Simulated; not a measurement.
# CrB-type ThN

The computed numbers are results of PBE, scalar-relativistic (no spin polarisation) in a plane-wave PAW code at 420 eV, Γ-centred 10×10×10 mesh, 0.05 eV Gaussian smearing; PAW files: the program's generated set soft_2.

```
Th N
1.0
     1.73366   -7.06906    0.00000
     1.73366    7.06906    0.00000
     0.00000    0.00000    3.47060
Th N
2 2
Direct
  0.85077 0.14923 0.25000
  0.14923 0.85077 0.75000
  0.68338 0.31662 0.25000
  0.31662 0.68338 0.75000
```

This is a trial structure; measured cells of the compound in the Crystallography Open Database are in space group Fm-3m (rock salt).

The cell is relaxed to zero pressure at this level.

The cell has space group Cmcm (read at 0.01 Å). In it the stress is 0.01, 0.01, 0.01, 0.00, 0.00, 0.00 GPa and the largest force component 0.002 eV/Å. Each change below starts from this cell, without further relaxation. Stress is in GPa, positive in compression, in the order xx, yy, zz, yz, xz, xy; energies are counted from the cell above and are free energies with the smearing's entropy, which match forces and stress in a metal.

Task: What happens when atom 2 (Th) is moved by 0.12 Å along z?

Result: The energy changes by 48.7 meV per cell, and the force on it along the shift is -0.811 eV/Å (−F/u = 6.76 eV/Å²). Stress: 0.50, 0.27, 0.40, -1.92, 0.00, 0.00.
```
atom  Fx (eV/Å)      Fy      Fz
 Th1      0.000  -0.045   0.173
 Th2      0.000   0.079  -0.811
  N3      0.000  -0.034   0.479
  N4      0.000   0.000   0.159
```
In a harmonic crystal the energy would rise by −½F·u = ½ × 6.76 × 0.12² eV = 48.7 meV, which matches.

Task: What happens when atom 3 (N) is moved by 0.02 Å along y?

Result: The energy changes by 1.7 meV per cell, and the force on it along the shift is -0.174 eV/Å (−F/u = 8.68 eV/Å²). Stress: 0.10, -0.11, 0.06, 0.00, 0.00, 0.00.
```
atom  Fx (eV/Å)      Fy     Fz
 Th1      0.000   0.039  0.000
 Th2      0.000   0.119  0.000
  N3      0.000  -0.174  0.000
  N4      0.000   0.015  0.000
```
In a harmonic crystal the energy would rise by −½F·u = ½ × 8.68 × 0.02² eV = 1.7 meV, which matches.

Task: What stress follows from an engineering strain of 1 % in xx, atoms carried along?

Result: -2.36, -0.72, -0.84, 0.00, 0.00, 0.00 GPa; the energy changes by 6.3 meV per cell.
```tsv
atom	Fx (eV/Å)	Fy	Fz
Th1	0.000	0.139	0.000
Th2	0.000	-0.139	0.000
N3	0.000	0.020	0.000
N4	0.000	-0.020	0.000
```
The change of the stress over the strain gives a clamped-atom stiffness of about 237 GPa for this component, a secant value that lies under the elastic constant in tension and over it in compression, by several per cent for each per cent of strain.
In a harmonic crystal the energy would rise by V(½Cε² − σ₀ε), with σ₀ the stress of the unstrained cell, = 6.2 meV, which matches.

Task: What stress follows from an engineering strain of 2 % in yz, atoms carried along?

Result: 0.04, 0.04, 0.00, -1.27, 0.00, 0.00 GPa; the energy changes by 6.7 meV per cell.
```tsv
atom	Fx (eV/Å)	Fy	Fz
Th1	0.000	-0.005	0.171
Th2	0.000	0.005	-0.171
N3	0.000	0.005	-0.081
N4	0.000	-0.005	0.081
```
The change of the stress over the strain gives a clamped-atom stiffness of about 63 GPa for this component.
In a harmonic crystal the energy would rise by V(½Cε² − σ₀ε), with σ₀ the stress of the unstrained cell, = 6.7 meV, which matches.

Scalar-relativistic only: spin–orbit splittings of the heavy atoms' levels are missing.

Time and hardware: 5 timed runs behind this (PBE single point; inputs of 4 atoms) took 13 to 70 s of wall time each (median 25 s), on 2 threads of Arm Neoverse V1. Launch command: `dft run input.yaml --threads 2 --pin off --max-ram 3072MiB --backend cpu --events-out ev --progress --plain --runs-dir out`. The hosts were shared with other jobs. The program was a development build.
